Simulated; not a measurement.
An input:

```yaml
crystal:
  lattice:
    - [-2.8664864405, 2.8648249915, 1.1902277383]
    - [2.8648249915, -2.8664864405, 1.1902277383]
    - [1.4925076805, 1.4925076805, -1.1932706852]
  atoms:
    - { symbol: Ni, position: [0.999952884, 4.7116e-05, 0.0], spin: 0.597 }
    - { symbol: Ni, position: [0.750047116, 0.249952884, 0.5], spin: 0.597 }
hamiltonian:
  xc: lda
  pseudopotentials:
    kind: paw
    paw:
      Ni: "pseudopotentials/Ni.paw"
basis:
  ecutwfc: 420
  fft_grid_basis: typed
kpoints:
  mp_grid: { grid: [17, 17, 17], shift: [0, 0, 0] }
magnetization:
  spin_polarized: true
scf:
  occupations: { method: fermi_dirac, width: 0.05 }
  lower_state_search: "off"
output:
  stress: true
```

Output

```
Warning: the record states the generating functional pbe (its physics header spells it `PBE`), which answers neither for hamiltonian.xc's functional nor for the lda family's — results may be inconsistent (PPs are generated against a specific XC)
Engine: dft, x86_64-unknown-linux-gnu
Pseudopotentials: kind: paw
Pseudopotential: Ni, paw, valence charge 18, recommended cutoff 420 eV (normal) 
Functional definition: SPW92
  exchange = slater_x
  correlation = pw_c
Crystal: 2 atoms, lattice volume = 20.351 Å³
Basis set: ecut = 420 eV, 369 PW (Γ)
Bands: 23, of which v1, the nominal top of the filled ones, is band 18 counted from 1 (17 counted from 0)
Symmetry: 4 space group operations
Space group: C2/c (ITA 15), of the structure as read, at distance tolerance 2.7e-5 Å
Magnetic group: BNS 15.85 (UNI 92), of the structure as read, at distance tolerance 2.7e-5 Å
k-points: 1305 of 4913
Non-local potential: Ni, projectors of the file, l = 0: 3, l = 1: 2, l = 2: 3, l = 3: 1
PAW form: soft (Blöchl's): semilocal exchange-correlation on the pseudo side does not see the compensation charge
PAW frozen core: Ni, regenerated for the run's functional, and the local potential with it (the file was generated under x = pbe(κ = 0.804, μ = 0.2195149727645171), c = pbe(β = 0.06672455060314922))
PAW one-centre angular grid: Ni, 590 points (default); XC on 64 Gauss nodes
Initial density: superposition of atomic densities (chi_scale 0.1, normalization cell)
Starting moments: Σ|m| = 1.194 μB on 2 of 2 sites
Initial wavefunctions: pseudopotential atomic-orbital guess
Functional: x = slater, c = lda
iter 1 solved again at ethr=5.88e-5 eV; its pass at ethr=3.10e-3 eV (dr2=2.12e-2 eV) is discarded
SCF iter   1: F=—  HF=-11546.571373 eV  |F-HF|=—  |Δ(HF+E_count)|=         —  Δρ=1.99e-2 (↑1.07e-2 ↓1.99e-2)  dr2=2.13e-2  dr2_m=2.56e-2  M=1.091 μB ∫|m|=1.131 μB  β_m=1.00  ethr=5.88e-5  ⟨swp⟩=1.1  Hψ=302745  notcnv=0
SCF iter   2: F=—  HF=-11546.568020 eV  |F-HF|=—  |Δ(HF+E_count)|=   3.35e-3  Δρ=1.02e-2 (↑1.02e-2 ↓7.67e-3)  dr2=2.00e-2  dr2_m=1.15e-3  M=1.079 μB ∫|m|=1.160 μB  β_m=1.00  ethr=5.88e-5  ⟨swp⟩=2.5  Hψ=118182  notcnv=0
SCF iter   3: F=—  HF=-11546.572537 eV  |F-HF|=—  |Δ(HF+E_count)|=   4.52e-3  Δρ=5.96e-3 (↑5.96e-3 ↓4.76e-3)  dr2=6.11e-3  dr2_m=4.84e-4  M=1.088 μB ∫|m|=1.179 μB  β_m=1.00  ethr=5.56e-5  ⟨swp⟩=2.5  Hψ=86899  notcnv=0
SCF iter   4: F=—  HF=-11546.577995 eV  |F-HF|=—  |Δ(HF+E_count)|=   5.46e-3  Δρ=2.18e-3 (↑2.18e-3 ↓1.46e-3)  dr2=1.02e-3  dr2_m=1.37e-4  M=1.094 μB ∫|m|=1.188 μB  β_m=1.00  ethr=1.70e-5  ⟨swp⟩=2.0  Hψ=120114  notcnv=0
SCF iter   5: F=—  HF=-11546.580665 eV  |F-HF|=—  |Δ(HF+E_count)|=   2.67e-3  Δρ=1.47e-3 (↑1.47e-3 ↓4.77e-4)  dr2=1.75e-4  dr2_m=1.41e-4  M=1.101 μB ∫|m|=1.198 μB  β_m=1.00  ethr=2.82e-6  ⟨swp⟩=1.0  Hψ=60462  notcnv=0
SCF iter   6: F=—  HF=-11546.582015 eV  |F-HF|=—  |Δ(HF+E_count)|=   1.35e-3  Δρ=1.19e-3 (↑1.19e-3 ↓2.89e-4)  dr2=1.13e-4  dr2_m=8.85e-5  M=1.107 μB ∫|m|=1.206 μB  β_m=1.00  ethr=4.86e-7  ⟨swp⟩=1.0  Hψ=60038  notcnv=0
SCF iter   7: F=—  HF=-11546.582875 eV  |F-HF|=—  |Δ(HF+E_count)|=   8.61e-4  Δρ=8.14e-4 (↑8.14e-4 ↓3.58e-4)  dr2=2.52e-5  dr2_m=6.17e-5  M=1.112 μB ∫|m|=1.213 μB  β_m=1.00  ethr=3.13e-7  ⟨swp⟩=1.2  Hψ=70205  notcnv=0
SCF iter   8: F=—  HF=-11546.583405 eV  |F-HF|=—  |Δ(HF+E_count)|=   5.30e-4  Δρ=5.53e-4 (↑4.19e-4 ↓5.53e-4)  dr2=2.27e-6  dr2_m=4.38e-5  M=1.117 μB ∫|m|=1.219 μB  β_m=1.00  ethr=6.99e-8  ⟨swp⟩=2.0  Hψ=86064  notcnv=0
SCF iter   9: F=—  HF=-11546.583740 eV  |F-HF|=—  |Δ(HF+E_count)|=   3.35e-4  Δρ=4.58e-4 (↑3.41e-4 ↓4.58e-4)  dr2=1.69e-6  dr2_m=2.96e-5  M=1.121 μB ∫|m|=1.223 μB  β_m=1.00  ethr=6.31e-9  ⟨swp⟩=2.0  Hψ=107749  notcnv=0
SCF iter  10: F=—  HF=-11546.583960 eV  |F-HF|=—  |Δ(HF+E_count)|=   2.20e-4  Δρ=3.65e-4 (↑3.01e-4 ↓3.65e-4)  dr2=5.69e-7  dr2_m=2.05e-5  M=1.124 μB ∫|m|=1.227 μB  β_m=0.30  ethr=4.70e-9  ⟨swp⟩=2.0  Hψ=107695  notcnv=0
Mixer restart at iter 10: flushing history
spin-set hold released at iteration 10 (site moments contracting): the magnetisation degrees of freedom join the quasi-Newton model from the next iteration; the mixer history was flushed
SCF iter  11: F=—  HF=-11546.584154 eV  |F-HF|=—  |Δ(HF+E_count)|=   1.94e-4  Δρ=5.01e-4 (↑4.80e-4 ↓5.01e-4)  dr2=1.42e-7  dr2_m=4.47e-5  M=1.126 μB ∫|m|=1.230 μB  β_m=0.47  ethr=1.58e-9  ⟨swp⟩=2.0  Hψ=107897  notcnv=0
SCF iter  12: F=—  HF=-11546.584383 eV  |F-HF|=—  |Δ(HF+E_count)|=   2.29e-4  Δρ=6.68e-4 (↑4.21e-4 ↓6.68e-4)  dr2=7.17e-6  dr2_m=5.52e-5  M=1.134 μB ∫|m|=1.241 μB  β_m=0.82  ethr=2.78e-10  ⟨swp⟩=5.8  Hψ=285081  notcnv=0
SCF iter  13: F=—  HF=-11546.584497 eV  |F-HF|=—  |Δ(HF+E_count)|=   1.14e-4  Δρ=1.09e-3 (↑9.46e-4 ↓1.09e-3)  dr2=4.47e-4  dr2_m=1.27e-6  M=1.138 μB ∫|m|=1.247 μB  β_m=0.53  ethr=3.95e-10  ⟨swp⟩=4.0  Hψ=177819  notcnv=0  recentre
iter 14 did not close the SCF: its close was put off for a magnetic moment that had not settled (scf_convergence_deferred on its scf_iter line)
SCF iter  14: F=-11546.584398 eV  HF=-11546.584398 eV  |F-HF|=1.97e-8  |Δ(HF+E_count)|=   9.89e-5  Δρ=1.80e-5 (↑8.14e-6 ↓1.80e-5)  dr2=4.04e-9  dr2_m=2.84e-8  M=1.140 μB ∫|m|=1.248 μB  β_m=0.76  ethr=2.78e-10  ⟨swp⟩=3.4  Hψ=337720  notcnv=0
SCF iter  15: F=-11546.584398 eV  HF=-11546.584398 eV  |F-HF|=2.08e-9  |Δ(HF+E_count)|=   2.09e-8  Δρ=5.60e-6 (↑2.49e-6 ↓5.60e-6)  dr2=3.84e-10  dr2_m=2.84e-9  M=1.140 μB ∫|m|=1.248 μB  ethr=1.12e-11  ⟨swp⟩=2.1  Hψ=192430  notcnv=0
SCF 1 converged in 15 iterations: F = -11546.584398 eV  dr2 = 3.84e-10
SCF converged after 15 iterations
Magnetization: 1.1397 μB (18.5698 up, 17.4302 down)
Absolute magnetization: 1.2492 μB (∫|ρ↑−ρ↓|, with the PAW one-centre terms)
Spin contamination: 0.0071 ħ² per cell (⟨S²⟩ above its minimum at these occupations)
Per-site moments (μB) at R_I (Å): [(0.5948631614757395, 0.9737673820214406), (0.5948631614757389, 0.9737673820214406)]
Free energy (F): -11546.584398 eV
Harris-Foulkes:  -11546.584398 eV  (|F-HF|=2.08e-9)
Internal energy: -11546.554423 eV  (E = F + TS)
E sigma→0 (E₀):  -11546.569410 eV
Entropy (-TS):   -0.029976 eV (-14.988 meV/atom)
Fermi energy:    19.271183 eV
--- Per-component energies (eV) ---
  E_band       = -524.547463
  E_kinetic    = 568.992650
  E_local      = -6673.256255  (includes V_loc(G=0)·N_el)
  E_nonlocal   = 1276.683332
  E_hartree    = 2786.434530
  E_xc         = -170.579055
  E_vxc        = -220.846011  (∫ρ·V_xc dr)
  E_paw        = -3125.173890  (= ΣΔE_a)
  E_vpaw       = -1048.990709  (= ΣTr[D̂ρ^β])
  E_aug_tail   = 0.000982  (compensation charges beyond the density's cutoff)
  E_ewald      = -6210.524959
  E_core_change = 0.868241  (= ΣΔE_core)
  E_smearing   = -0.029976  (= −TS)
  E_closure    = -0.000000  (closes the sum)
  Σ components = -11546.584398   (vs F -11546.584398, Δ=0.00e0)
--- Stress (GPa, compression-positive) ---
       -0.040887      -0.194286       0.186896
       -0.194286      -0.040887       0.186896
        0.186896       0.186896      -0.236065
  P = ⅓ Tr σ = -0.1059 GPa (-1.059 kbar)
```

The run behind this (2 atoms in its input) took 31 s (wall time) on 2 threads of AMD EPYC 9R45 (Zen 5). The host was shared, so the time is rough. The program was a development build.
